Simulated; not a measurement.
Level: PBEsol, no spin polarisation; 420 eV; 4×4×4 Γ-centred mesh; fermi-dirac occupations (width 0.1 eV); the program, fixed geometry.

Computed maps in the lattice plane spanned by b (left to right, 7.63 Å, 23 points from zero) and c (bottom to top, 7.63 Å, 23 points from zero), 60° apart, at height 0.745 along a. The fields are smooth PAW ones with compensation charges, not the true ones near nuclei.

Valence density. Digits on a logarithmic scale: 0 up to 0.03 e/Å³, each further digit a factor of 1.6, 9 from 1.3 e/Å³ up:
```
12344321101123454321101
23566653100135677653100
24678875420136788875311
24688888642136888887531
23688678853225787478752
23578727874224688348863
22368877875312578878874
21246888876321357888875
21124577775320135678764
21012356654321012456653
21222234444322221223332
22333333333333333221111
23556544333344565432001
24677765433345777754200
24688887643346788886411
13688778754346787788531
12578637864335787278752
11368867875323588768863
10246888876322468888864
20024678875321246788764
10002356665320123566653
10000123443211112334432
11121111222222222222221
```

ELF. Ten even steps from '0' (0.00) to '9' (0.91):
```
02566420000014776300000
15888875100037999972000
27999999720048999998300
17997589971038985699820
06996007995018981029970
02898000998104994006993
00599600798401799415996
10168986898610289988997
10015789987410027999997
00000257775200001488874
00110013442100110013431
02554211111112464100000
16888752111125788851000
27999986311147899997200
27998789731147987999710
06996017962137960079950
02897001885115880008972
00589300797202796005984
10179976898400589867986
20027899998510169999986
10001589998510015899985
00000026776200000267752
00121000221000110001210
```

The cell is Cs2SnBr6. Which atoms lie within 0.2 Å of this plane, and where (fractions of b and c)?

Br at (0.25, 0.25), Br at (0.25, 0.75), Br at (0.75, 0.25), Cs at (0.75, 0.75). The whole cell:
```xyz
9
Lattice="0.0000 5.3970 5.3970 5.3970 0.0000 5.3970 5.3970 5.3970 0.0000" Properties=species:S:1:pos:R:3 pbc="T T T"
Br    2.7487    5.3970    5.3970
Br    5.3970    2.7487    5.3970
Br    8.0453    5.3970    5.3970
Br    5.3970    8.0453    5.3970
Br    5.3970    5.3970    2.7487
Br    5.3970    5.3970    8.0453
Sn    5.3970    5.3970    5.3970
Cs    2.6985    2.6985    2.6985
Cs    8.0955    8.0955    8.0955
```

Origin: a known structure type with other elements, at an estimated volume, so it need not be a known compound.

Timing: the run behind this (9 atoms in its input) took 73 s of wall time on one thread of Arm Neoverse V2, with a peak memory of 0.81 GiB. The command was `dft run input.yaml --threads 1 --pin off --max-ram 2560MiB --backend cpu --events-out ev --progress --plain --runs-dir out`. The host was shared, so the time is rough. The program was a development build.
